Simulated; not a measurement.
**TiSi: a two-dimensional sheet**

It was reached by relaxing an invented guess, and it needn't be the stable form of this composition.

The calculation used DFT PBE, scalar-relativistic, plane waves, PAW. Plane waves to 420 eV, a k mesh through Γ of 12×12×1 on the computed 2-atom cell and Gaussian smearing (0.02 eV); no spin polarisation.

The sheet is periodic along a and b; c holds vacuum.

```
CELL_PARAMETERS angstrom
4.24202 0.00000 0.00000
-2.12101 3.67370 0.00000
0.00000 0.00000 23.80000
ATOMIC_POSITIONS crystal
Ti 0.00000 0.00000 0.29412
Si 0.33333 0.66667 0.29412
```

Energies over the elements count from the elements' standard structures at the same level, with no fitted energy shifts.

| Property | Result |
| --- | --- |
| Layer group | p-6m2 (No. 78) |
| In-plane cell | a = 4.242 Å, b = 4.242 Å, γ = 120.0° |
| Area per atom | 7.79 Å² |
| Thickness between the outermost nuclei | 0.00 Å |
| Formation energy | +1.399 eV/atom |
| Band gap over mesh and path | 0.40 eV |
| Löwdin character of the top 1 eV of the valence band | Si 3p 52 %, Ti 3d 46 % |
| Löwdin character of the lowest 1 eV of the conduction band | Ti 3d 89 % |
| Bader charges (e) | Ti1 1.22, Si2 -1.22 |

Levels along Γ–M–K–Γ, in eV from a zero inside the gap, sorted by energy at each point. Points in fractions of the primitive reciprocal vectors: Γ (0.000 0.000 0.000), M (0.500 0.000 0.000), K (0.333 0.333 0.000).
```
point  k (1/Å, with 2π)  band 5  band 6  band 7  band 8  band 9  band 10  band 11
    Γ             0.000   -7.13   -1.26   -1.26   -0.65    0.32     0.67     0.67
    -             0.428   -6.66   -1.70   -0.84   -0.80    0.46     0.59     1.33
    M             0.855   -6.07   -2.12   -0.88   -0.20    0.51     0.55     0.87
    -             1.102   -6.00   -1.92   -0.84   -0.37    0.34     0.42     0.73
    K             1.349   -5.92   -1.54   -0.88   -0.79    0.20     0.33     0.71
    -             1.843   -6.53   -1.76   -0.81   -0.75    0.49     0.51     1.57
    Γ             2.336   -7.13   -1.26   -1.26   -0.65    0.32     0.67     0.67
```

The last run used a 12×12×1 mesh for its 2-atom cell and Gaussian smearing of 0.02 eV. Kohn–Sham gaps at this level usually fall short of measured ones.

Timing: one of the runs behind this, the PBE single point (2 atoms in its input), took 82 s on one thread of Arm Neoverse V1, with a peak memory of 0.5 GiB. Launch command: `dft run input.yaml --threads 1 --pin off --max-ram 2048MiB --backend cpu --events-out ev --progress --plain --runs-dir out`. The host was shared, so the time is rough. The program was a development build.
